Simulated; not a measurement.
Theory: DFT PBE, scalar-relativistic, plane waves, PAW. All cells share a 420 eV cutoff and Γ-centred k meshes spaced about 0.3 Å⁻¹ or finer (0.25 for metals, 2π included). No spin polarisation.

Temperature and zero-point effects are left out.

Two forms of Mo2Se2S were relaxed alike.

A.

```yaml
crystal:
  lattice:
    - [6.35620, 0.00000, 0.00000]
    - [0.00000, 3.30654, 0.00000]
    - [-1.97591, 0.00000, 8.83960]
  atoms:
    - { symbol: Mo, position: [0.10110, 0.75000, 0.61439] }
    - { symbol: Mo, position: [0.89890, 0.25000, 0.38561] }
    - { symbol: Mo, position: [0.31864, 0.75000, 0.00802] }
    - { symbol: Mo, position: [0.68136, 0.25000, 0.99198] }
    - { symbol: Se, position: [0.51032, 0.75000, 0.79479] }
    - { symbol: Se, position: [0.48968, 0.25000, 0.20521] }
    - { symbol: Se, position: [0.02529, 0.25000, 0.84095] }
    - { symbol: Se, position: [0.97471, 0.75000, 0.15905] }
    - { symbol: S, position: [0.26850, 0.25000, 0.49071] }
    - { symbol: S, position: [0.73150, 0.75000, 0.50929] }
```

B.

```yaml
crystal:
  lattice:
    - [6.44705, 0.00000, 0.00000]
    - [0.00000, 3.29322, 0.00000]
    - [-2.31707, 0.00000, 8.67417]
  atoms:
    - { symbol: Mo, position: [0.11212, 0.75000, 0.62479] }
    - { symbol: Mo, position: [0.88788, 0.25000, 0.37521] }
    - { symbol: Mo, position: [0.32495, 0.75000, 0.01190] }
    - { symbol: Mo, position: [0.67505, 0.25000, 0.98810] }
    - { symbol: Se, position: [0.27966, 0.25000, 0.48140] }
    - { symbol: Se, position: [0.72034, 0.75000, 0.51860] }
    - { symbol: Se, position: [0.02519, 0.25000, 0.84242] }
    - { symbol: Se, position: [0.97481, 0.75000, 0.15758] }
    - { symbol: S, position: [0.49222, 0.75000, 0.80861] }
    - { symbol: S, position: [0.50778, 0.25000, 0.19139] }
```

Task: Which arrangement of the elements on these sites is preferred, and by what margin?

Result: B is lower, by 6 meV/atom. The two share one framework of sites and differ in which element sits where. A has space group P2_1/m (No. 11), 18.6 Å³/atom and no gap on its mesh; B has space group P2_1/m (No. 11), 18.4 Å³/atom and no gap. Counting S or Se atoms around Mo (for each partner element, those within 1.25 times its shortest distance or 1.15 times the sum of covalent radii, where it is the nearest in units of that sum or under 1.3), A and B both have Mo 6. In A, Mo on its first site is surrounded by 3 S at 2.33–2.37 Å, 2 Mo at 2.74 Å and 3 Se at 2.75–2.76 Å; around Se on its first site lie 3 Mo at 2.50 Å and 1 Mo at 2.75 Å; S is surrounded by 3 Mo at 2.33–2.37 Å; 2 more sites not described. In B, Mo on its first site is surrounded by 3 Se at 2.46–2.50 Å, 1 S at 2.58 Å, 2 Se at 2.72 Å and 2 Mo at 2.85 Å; Se on its first site has 3 Mo at 2.46–2.50 Å; S has 3 Mo at 2.35–2.39 Å and 1 Mo at 2.58 Å; 2 more sites not described. Both come from invented guesses.

For metals, differences of a few meV/atom aren't resolved.

Timing: 6 of the runs behind this (PBE cell relaxation; inputs of 5 to 10 atoms) needed 13 s to 2.3 min of wall time each (median 81 s), on one thread of AMD EPYC 9R45 (Zen 5). Launch command: `dft run input.yaml --threads 1 --pin off --max-ram 2560MiB --backend cpu --events-out ev --progress --plain --runs-dir out`. The hosts were shared, and the program was a development build.
